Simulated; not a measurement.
# HfO2 with Ta replacing Hf — gradients around a point defect

Defect: Ta replacing Hf, cell charge +1, 24 atoms; a supercell of HfO2 (fluorite type, Fm-3m) built from an entry of the Crystallography Open Database (COD), with the ions relaxed around the defect (PBE).

Space group Fm-3m (No. 225); a = 10.2300 Å.

| site | Wyckoff | site symmetry | x | y | z |
| --- | --- | --- | --- | --- | --- |
| Ta | 4a | m-3m | 0.0000 | 0.0000 | 0.0000 |
| Hf2 | 24d | m.mm | 0.2500 | 0.2500 | 0.0000 |
| Hf8 | 4b | m-3m | 0.5000 | 0.5000 | 0.5000 |
| O9 | 32f | .3m | 0.1211 | 0.1211 | 0.1211 |
| O12 | 32f | .3m | 0.6265 | 0.3735 | 0.3735 |

One atom of each set is listed; the run and its k-mesh use a cell of 24 atoms with edges of 7.23, 7.23, 7.23 Å.

Method: Kohn–Sham DFT, r2SCAN, plane waves and PAW, scalar-relativistic, 500 eV cutoff, Γ-centred 3×3×3 k-points, Fermi–Dirac smearing 0.01 eV, cell charge +1.

C_Q = eQV_zz/h, which is 24.18 MHz for Q = 1 b and V_zz = 10²¹ V/m²; η = (V_xx − V_yy)/V_zz.

Moments used: Q(181Ta) = 3170 mb; Q(17O) = -25.58 mb; Q(177Hf) = 3365 mb.

Task: What gradients do the nuclei at and around the defect feel?

Result: The run is not spin-polarised.

| site | atoms alike | distance (Å) | V_zz (10²¹ V/m²) | η | C_Q (MHz) |
| --- | --- | --- | --- | --- | --- |
| Ta | 1 | 0.00 | 0.00 | – | 0 |
| O9 | 8 | 2.15 | 1.98 | 0.00 | -1.22 |
| Hf2 | 6 | 3.62 | -4.86 | 0.29 | -396 |
| O12 | 8 | 4.24 | 0.74 | 0.00 | -0.456 |
| Hf8 | 1 | 5.12 | 0.00 | – | 0 |

In the pure host every site is cubic and has no gradient, so all of these come from the defect and its images.

The impurity has 8 O at 2.15 Å.

The defect repeats with the cell of 24 atoms, so it feels its images. Hf2, O12 and Hf8 lie about as near to a second image as to the first, so V_zz and η there (zeros too) aren't those beside a lone defect. The relaxation keeps the site symmetry m-3m of the start, so the impurity can't leave its site; a start off the site could end lower. This high-symmetry form of HfO2 is unstable when cold, to shifts of the oxygen columns, towards the tetragonal form. The symmetry of the cell holds that distortion back, wholly or in part, and it would change the field gradients, the more the larger the distortion. A uniform background compensates the cell's charge. Without spin–orbit coupling the gradients at and beside Hf and Ta can be off by some per cent, at some sites by more. The cell keeps the host's lattice, and with the defect in it the r2SCAN pressure is -9 GPa (in a charged cell this depends on the convention for the mean potential).

Hardware: 1 thread of Intel Xeon 6975P-C (Granite Rapids) (x86_64; 16 cores open to the job, memory cap 3.0 GiB, no GPU), a shared host with a load of 0.6 a core. Wall time 34 s, CPU time 34 s, peak memory 1.4 GiB.
